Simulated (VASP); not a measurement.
Write the native input for VASP 6.6.1 that does the following.

```
Task                   : single point
Functional             : PBE
Potentials or basis    : VASP PAW PBE potentials, release 64 (Ca_sv, S)
Cutoff                 : 520 eV
k mesh                 : 8 × 8 × 8
Occupations            : fermi-dirac, width 0.02 eV
Spin                   : no spin polarisation
Dipole correction      : no
Further INCAR settings : ALGO = Normal; EDIFF = 1e-06; NBANDS = 15
```

The structure of CaS lies in POSCAR:

```
CaS
1.0
   -0.0320555865      3.1427045628      3.1427045628
    3.1427045628     -0.0320555865      3.1427045628
    3.1106489763      3.1106489763      0.0000000000
Ca S
1 1
Direct
   -0.0021028995     -0.0021028995      0.0021028995
    0.2521028995      0.2521028995      0.2478971005
```

The cell was built by a generator and needn't be a form met in nature.

The cell isn't the ideal one: shear_xy strain -2.0%.

The input as run:

INCAR

```
ALGO = Normal
EDIFF = 1E-6
ENCUT = 520
GGA = PE
ISIF = 2
ISMEAR = -1
LASPH = True
LCHARG = False
LREAL = False
LWAVE = False
NBANDS = 15
NELM = 100
PREC = Accurate
SIGMA = 0.02
```

KPOINTS

```
k-points
0
Gamma
  8 8 8
```

Potentials or basis: VASP PAW PBE potentials, release 64 (Ca_sv, S).

The run is started by

```console
$ cat potpaw_PBE.64/Ca_sv/POTCAR potpaw_PBE.64/S/POTCAR > POTCAR
$ mpirun -np 1 vasp_std > vasp.out
```

It gave:

| Item | Value |
| --- | --- |
| Pressure | 0.4 GPa |
| Band gap on the k mesh | 3.62 eV, indirect (least direct gap 3.77 eV) |

Wall time 64 s on 1 thread of Intel(R) Xeon(R) Platinum 8488C (Sapphire Rapids) (shared host), peak memory 0.25 GiB.
